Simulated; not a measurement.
## Structures of Cd$_{3}$Ag: which is lowest?

Plane-wave DFT with scalar-relativistic PAW potentials, cutoff 500 eV, Γ-centred meshes chosen by cell and gap, Gaussian smearing with energies taken to zero width. Every cell was relaxed (cell and atoms) in a run of its own, within the symmetry of its start. Functional: r2SCAN.

Relaxed structures (starts from databases or built by putting these elements on another compound's sites):
A. Fm-3m, 4 atoms in the computed cell, a = 6.817 Å; sites (symmetry × multiplicity) Cd -43m × 8 + m-3m × 4, Ag m-3m × 4; start: built
B. Pm-3n, 8 atoms in the computed cell, a = 5.480 Å; sites (symmetry × multiplicity) Cd -4m.2 × 6, Ag m-3. × 2; start: built

Task: Rank them by energy. Could pressure change the order?

Result:
```tsv
structure	group	E − E(lowest) (meV/atom)	V (Å³/atom)	gap on mesh (eV)
A	Fm-3m	0.0	19.80	0.00
B	Pm-3n	13.6	20.57	0.00
```

A is lowest, 14 meV/atom under B. The lowest is also the densest of these, so pressure wouldn't bring one of the others in at first order. Other structures may lie lower than all of these, and vibrations aren't counted.

Time and hardware: of two timed runs behind this (r2SCAN cell relaxation; inputs of 4 to 8 atoms), the shorter took 1.7 min of wall time and the longer 3.8 min, on one thread of Arm Neoverse V2. The hosts were shared, so the times are rough. The program was a development build.
